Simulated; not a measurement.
## LuSe in the rocksalt structure

Computed with an electronic-structure code (plane waves, PAW, 420 eV cutoff): PBE with spin–orbit coupling, two-component spinors, 10×10×10 k-mesh, Gaussian smearing of 0.05 eV; PAW files: the program's generated set soft_2.

```
Lu Se
1.0
     0.00000    2.81729    2.81729
     2.81729    0.00000    2.81729
     2.81729    2.81729    0.00000
Lu Se
1 1
Direct
  0.50000 0.50000 0.50000
  0.00000 0.00000 0.00000
```

The start was a prototype's sites filled with these elements; the Crystallography Open Database holds the compound in this structure.

The run above is the reference. The same cell was run again with other input settings; several of them aren't fit for production, so the rows show the settings' effect and aren't properties of the material.

| keys changed | outcome | ΔE (meV/atom) | P (GPa) | gap on the mesh (eV) | cell moment (μB) | largest force component (eV/Å) | SCF iterations | rough core-seconds | new warnings |
| --- | --- | --- | --- | --- | --- | --- | --- | --- | --- |
| none (reference) | converged | 0.0 | 0.0 | metal | 0.00 (no moment typed) | 0.000 | – | – | – |
| hamiltonian.dispersion: "d3bjatm" | converged | – | -2.8 | metal | 0.00 (no moment typed) | 0.000 | 10 | 60 | – |
| hamiltonian.xc: "pbe" → "lda"; basis.ecutwfc: 420 → "33.1 Ry"; accuracy: "high" | converged | – | -6.6 | metal | 0.00 (no moment typed) | 0.000 | 13 | 90 | – |
| scf.mixing.algorithm: "broyden"; scf.mixing.beta: 0.05 | converged | 0.0 | 0.0 | metal | 0.00 (no moment typed) | 0.000 | 24 | 140 | – |
| scf.occupations.method: "gaussian" → "cold"; scf.occupations.width: 0.05 → 0.005; scf.initial_density.chi_scale: 0.3 | converged | 0.0 | 0.0 | metal | 0.00 (no moment typed) | 0.000 | 10 | 70 | – |

These changes also left energy (to 0.1 meV/atom), pressure, gap, moment and forces as in the reference: scf.occupations.method: "gaussian" → "fermi_dirac"; scf.occupations.width: 0.05 → 0.01 | scf.occupations.method: "gaussian" → "cold"; scf.occupations.width: 0.05 → 0.1.

ΔE is the energy with the smearing extrapolated to zero. It is left out where the change alters the Hamiltonian or the spin treatment. The varied runs start from atomic densities (corrected by the program's trained start where that serves), with the default search for lower states unless a row changes it.

(1) What happens with these changes: basis.ecutrho_ratio: 4 → 9; scf.occupations.method: "gaussian" → "tetrahedron"; scf.occupations.width: 0.05 → null?

Answer:

(1) outcome converged, ΔE (meV/atom) -1.3, P (GPa) 0.0, gap on the mesh (eV) metal, cell moment (μB) 0.00 (no moment typed), largest force component (eV/Å) 0.000, SCF iterations 10, rough core-seconds 70, new warnings band table not solved further; tetrahedron derivatives may miss energy slope.

The pair part of a dispersion correction pulls inward (a three-body part mostly pushes out), and in metals and ionic crystals with large ions it often overbinds.

1 further run (cut off, refused for memory, with changed atoms or starts, or in doubt) is left out.

Hardware for the timed run behind this: 4 threads of AMD EPYC (Zen 3). The host was shared with other jobs. The program was a development build.
